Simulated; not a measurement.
**Trial structures of Sn2TeO: starts and ends**

Computed with DFT PBE, scalar-relativistic, plane waves, PAW. Settings: cutoff 420 eV, Γ-centred meshes spaced at most about 0.3 Å⁻¹, and about 0.25 Å⁻¹ or finer for metals (2π included), Gaussian smearing. No spin polarisation in the final relaxations.

Each guess was relaxed in cell and atoms at zero pressure, within the symmetry of its start. These are static total energies at zero pressure. Coordination counts O or Te atoms around Sn (for each partner element, those within 1.25 times its shortest distance or 1.15 times the sum of covalent radii, where it is the nearest in units of that sum or under 1.3; a plus sign parts groups by distance over the sum of covalent radii; a slash parts the counts of unlike sites).

| guess | made from | start group | V start (Å³/atom) | end group | V end (Å³/atom) | coordination at the end | gap on mesh (eV) | E over the lowest end (meV/atom) |
| --- | --- | --- | --- | --- | --- | --- | --- | --- |
| 1 | random cell | P6/mmm | 30.4 | P6/mmm | 25.7 | Sn 1+1 | 0 | 122 |
| 2 | YSnPt2 type | P6_3/mmc | 24.0 | P6_3/mmc | 24.3 | Sn 3 | 0 | 104 |
| 3 | Fe2PtRh type | P4/mmm | 24.4 | ? | ? | ? | ? | ? |
| 4 | MnGeTe2 type | P4/mmm | 25.4 | P4/mmm | 26.3 | Sn 2/4 | 0 | 382 |
| 5 | KCeS2 type | R-3m | 24.9 | R-3m | 23.6 | Sn 3+3 | 0 | 0 |

Guess 3 as it starts:

```
Sn Te O
1.0
     3.27902    0.00000    0.00000
     0.00000    3.27902    0.00000
     0.00000    0.00000    9.08390
Sn Te O
2 1 1
Direct
  0.50000 0.50000 0.74408
  0.50000 0.50000 0.25592
  0.00000 0.00000 0.00000
  0.00000 0.00000 0.50000
```

Question: Fill in the missing row: what does this guess relax into, and where does it rank?

Answer: It ends in space group P4/mmm (No. 123), with a = 3.166 Å, c = 8.959 Å, 22.4 Å³/atom and no gap. It lies 290 meV/atom over the lowest end, above guess 1 and below guess 4. The shortest distance is 2.73 Å (Sn–O) in this end and 2.65 Å (Sn–O) in the lowest (guess 5).

```
Sn Te O
1.0
     3.16562    0.00000    0.00000
     0.00000    3.16562    0.00000
     0.00000    0.00000    8.95917
Sn Te O
2 1 1
Cartesian
  1.5828 1.5828 6.0392
  1.5828 1.5828 2.9200
  0.0000 0.0000 0.0000
  0.0000 0.0000 4.4796
```

Formation energies are uncorrected and refer to the elements' standard structures at the same level (O₂ as a molecule). The references include grey tin.

Question: Is the lowest end bound against the elements?

Answer: Yes: its formation energy is −0.43 eV/atom. A negative formation energy is needed for stability but isn't enough: competing phases decide.

Weakly bound directions are ill-defined at this level, which has no dispersion term (P4/mmm at 22.4 Å³/atom), and this can change margins and order among such cells. Spin–orbit coupling, which can matter for Te, is left out. The zero gap of R-3m may come from the functional, which often closes small gaps. The reference form of Te is held partly by dispersion forces, which this level lacks. Cells relaxed within their symmetry can be saddle points. A lower structure may well exist outside this small set. Some types were kept out of the candidates beforehand, so the set may lack a known form.

Run times: 5 of the runs behind this (PBE cell relaxation; inputs of 4 to 8 atoms) needed 2.5 to 5.6 min of wall time each (median 2.8 min), on one thread of Arm Neoverse V1. Launch command: `dft run input.yaml --threads 1 --pin off --max-ram 2560MiB --backend cpu --events-out ev --progress --plain --runs-dir out`. The hosts were shared, and the program was a development build.
